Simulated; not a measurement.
Method: DFT PBE, scalar-relativistic, plane waves, PAW. All cells share a 420 eV cutoff and Γ-centred k meshes spaced about 0.3 Å⁻¹ or finer (0.25 for metals, 2π included). No spin polarisation.

Relaxed structures of Cu₄Ru, with energies over the first row. Coordination counts all near atoms (those within 1.25 times the shortest distance at each site).

```tsv
#	form	sites	V (Å³/atom)	coordination	ΔE (meV/atom)
1	P-3m1	Cu 2d, 2d, 2d, 2d, 2c, 2c; Ru 2d, 1a	12.5	Cu 12, Ru 12	0
2	P-3m1	Cu 2d, 2d, 2d, 2d; Ru 2d	12.6	Cu 12, Ru 12	15
3	I4/mmm	Cu 4e, 4e; Ru 2a	12.4	Cu 12, Ru 12	80
```

A further structure, relaxed alike:

```xyz
5
Lattice="1.3068 0.7545 10.5610 -1.3068 0.7545 10.5610 0.0000 -1.5089 10.5610" Properties=species:S:1:pos:R:3 pbc="T T T"
Cu    0.0000    0.0000    6.3149
Cu    0.0000    0.0000   18.9398
Cu    0.0000    0.0000   25.3680
Cu    0.0000    0.0000   12.7431
Ru    0.0000    0.0000    0.0000
```

**Question.** Place it among the others.

**Answer.** It falls between rows 2 and 3, 67 meV/atom above row 1, with space group R-3m (No. 166) and 12.5 Å³/atom. Counting all near atoms, this cell and row 1 both have Cu 12, Ru 12. Cu on its first site is surrounded by 12 Cu at 2.56–2.61 Å; Cu on its second site is surrounded by 9 Cu at 2.56–2.61 Å and 3 Ru at 2.65 Å; around Ru lie 6 Ru at 2.61 Å and 6 Cu at 2.65 Å.

Even the lowest cell shown lies +0.06 eV/atom against the elements' standard structures at this level. The k mesh leaves some 4 meV/atom of noise in the energy of each metallic cell. Trial moments fell under 0.15 μB along the way in P-3m1 and I4/mmm; another start might hold them. Cells relaxed within their symmetry can be saddle points. Some structure types and database cells were kept out of the candidates from the start, so a known form may be missing.

Wall times, where recorded: PBE single point (3 runs, 5 to 15 atoms), 24 to 81 s each on one thread; PBE cell relaxation (4 runs, 5 to 15 atoms), 2.5 to 5.8 min each on one thread; PBE phonon run, 27 min on 3 threads. They ran on Arm Neoverse V2. Launch command of the longest: `dft run input.yaml --threads 3 --pin off --max-ram 7680MiB --backend cpu --events-out ev --progress --plain --runs-dir out`. Each time covers all that its run computed. The hosts were shared with other jobs. The program was a development build.
